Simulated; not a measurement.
**LuBi: a single-point run**

Aim: a sound single-point run of LuBi. The structure is shown as the input types it. The cell is built on a prototype (CsCl type) and needn't be the phase found in nature.

Method: density functional or hybrid calculation with the settings of its input, plane waves (as first typed).

8 further runs of the same task are left out: 2 for a known fault of the program, 6 that didn't finish.

**1. The starting structure**

The structure is cubic, space group Pm-3m (No. 221). Conventional cell: a = 3.819 Å, b = 3.819 Å, c = 3.819 Å, α = 90.00°, β = 90.00°, γ = 90.00°. Around Lu (site symmetry m-3m) lie 8 Bi at 3.31 Å. Around Bi (site symmetry m-3m) lie 8 Lu at 3.31 Å.

As a file:

```
CELL_PARAMETERS angstrom
3.81941 0.00000 0.00000
0.00000 3.81941 0.00000
0.00000 0.00000 3.81941
ATOMIC_POSITIONS crystal
Lu 0.00000 0.00000 0.00000
Bi 0.50000 0.50000 0.50000
```

**2. Running it**

File input.yaml:

```yaml
crystal:
  lattice:
    - [3.8194134626, 0.0, 0.0]
    - [0.0, 3.8194134626, 0.0]
    - [0.0, 0.0, 3.8194134626]
  atoms:
    - { symbol: Lu, position: [0.0, 0.0, 0.0] }
    - { symbol: Bi, position: [0.5, 0.5, 0.5] }
kpoints:
  mp_grid: { grid: [4, 4, 4] }
hamiltonian:
  xc: pbesol
scf:
  occupations: { method: fermi_dirac, width: 0.02 }
  n_extra_bands: 4
  max_iter: 68
output:
  forces: true
  stress: true
  eigenvalues: true
basis:
  ecutrho_ratio: 1
```

Started as:

```bash
> dft run input.yaml --threads 4 --pin off --max-ram 3686MiB --backend cpu --events-out ev --progress --plain --runs-dir out
```

**Question.** How will this run end, and is anything wrong with its input?

This run ends as converged, with warnings (cutoff below recommended). Its log warns: «basis.ecutrho_ratio = 1 (ecutrho = 420 eV) is below the records' recommended 1680 eV»

The suspect setting: basis.ecutrho_ratio is 1. The grid or cutoff for the density and potential is too coarse for the wavefunction basis: a density holds Fourier components up to twice the waves' wavevector.

To check: delete basis.ecutrho_ratio (the default then holds).

Of two timed runs behind this (inputs of 2 atoms), the shorter needed 2.2 s of wall time and the longer 2.5 s, on 4 threads (processor not recorded). For example: PBEsol single point, 2.2 s. The program was a development build.
